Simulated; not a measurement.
PuBr3-type CmCl3

Method: PBE+U (U_eff = 4 eV on Cm 5f), scalar-relativistic; collinear spin; PAW, 420 eV, Γ-centred 6×6×4 mesh, 0.05 eV Gaussian smearing; PAW files: the program's generated set soft_2.

```yaml
crystal:
  lattice:
    - [1.97889, -6.80774, 0.00000]
    - [1.97889, 6.80774, 0.00000]
    - [0.00000, 0.00000, 8.70112]
  atoms:
    - { symbol: Cm, position: [0.75940, 0.24060, 0.25000] }
    - { symbol: Cm, position: [0.24060, 0.75940, 0.75000] }
    - { symbol: Cl, position: [0.39821, 0.60179, 0.25000] }
    - { symbol: Cl, position: [0.60179, 0.39821, 0.75000] }
    - { symbol: Cl, position: [0.84043, 0.15957, 0.56730] }
    - { symbol: Cl, position: [0.15957, 0.84043, 0.06730] }
    - { symbol: Cl, position: [0.84043, 0.15957, 0.93270] }
    - { symbol: Cl, position: [0.15957, 0.84043, 0.43270] }
```

This is a trial structure; measured cells of the compound in the Crystallography Open Database are in space group P63/m.

Magnetic state: ferromagnetic, site spin moments Cm 6.73 μB.

**Question.** Which orbitals make up the states within about 0.6 eV of each band edge?

**Answer.** Valence edge: Cl 3p 95 %. Conduction edge: Cm 5f 87 %, Cm 6d 10 %. Shares are among the projected shells; the gap is 3.80 eV.

Density of states (tetrahedra, averaged over 0.4 eV; states/eV per cell of 8 atoms; energy in eV from the Fermi level; projections on Löwdin-orthogonalised atomic orbitals, summed over sites):

```tsv
E	total	Cl 3p	Cm 5f up	Cm 5f down	Cm 6d up	Cm 6d down
-6.05	0.3	0.1	0.2	0.0	0.0	0.0
-5.65	31.6	2.4	28.8	0.0	0.2	0.0
-5.25	6.3	2.3	3.3	0.0	0.1	0.1
-4.85	7.9	5.5	0.8	0.0	0.6	0.5
-4.45	7.7	6.0	0.3	0.0	0.4	0.5
-4.05	10.6	8.9	0.3	0.0	0.5	0.5
-3.65	11.6	9.7	0.3	0.1	0.6	0.5
-3.25	16.2	14.5	0.3	0.1	0.5	0.5
-2.85	14.1	12.7	0.3	0.1	0.4	0.2
-2.45	14.7	13.9	0.2	0.1	0.2	0.2
-2.05	4.0	3.8	0.1	0.0	0.1	0.0
-1.65	0.0	0.0	0.0	0.0	0.0	0.0
-1.25	0.0	0.0	0.0	0.0	0.0	0.0
-0.85	0.0	0.0	0.0	0.0	0.0	0.0
-0.45	0.0	0.0	0.0	0.0	0.0	0.0
-0.05	0.0	0.0	0.0	0.0	0.0	0.0
0.35	0.0	0.0	0.0	0.0	0.0	0.0
0.75	0.0	0.0	0.0	0.0	0.0	0.0
1.15	0.0	0.0	0.0	0.0	0.0	0.0
1.55	0.0	0.0	0.0	0.0	0.0	0.0
1.95	0.4	0.1	0.0	0.0	0.3	0.0
2.35	18.9	0.3	0.0	16.5	1.0	0.5
2.75	18.5	0.4	0.0	16.8	0.8	0.2
3.15	4.5	0.4	0.0	0.2	2.6	0.7
3.55	5.6	0.5	0.0	0.2	3.6	0.6
3.95	6.5	0.8	0.0	0.1	3.3	1.2
4.35	9.5	1.2	0.0	0.1	3.3	3.4
4.75	8.0	1.0	0.0	0.1	1.6	3.4
5.15	8.4	1.3	0.0	0.1	1.6	3.0
5.55	6.4	1.0	0.0	0.1	0.4	2.6
5.95	5.1	0.7	0.0	0.0	0.3	1.7
```

Formal charges Cm³⁺, Cl⁻ leave Cm³⁺ with an open 5f⁷ shell. A part-filled shell gives a gap only if something splits it: here on each such atom exchange fills one spin channel and leaves the other empty, so the half-filled shell acts almost as a closed one, and the gap is 3.80 eV.

The lowest excitation takes an electron from Cl to Cm, the pattern of a charge-transfer insulator.

Hund's first rule gives Cm³⁺ with 7 f electrons 7 unpaired spins, a spin moment of 7 μB; the run has 6.73 μB on Cm (atomic spheres) and 7.09 f electrons on orthogonalised orbitals. The moment is close to the ion's, so in this run the shell is localised and nearly fully polarised.

For elements this heavy, spin–orbit coupling would shift levels and gaps; it isn't included here. The run wasn't fully tested for a lower electronic state. Site moments are of spin, integrated over atomic spheres.

The run behind this (8 atoms in its input, 3 SCF iterations) took 2.6 min of wall time on 4 threads (processor not recorded). The program was a development build.
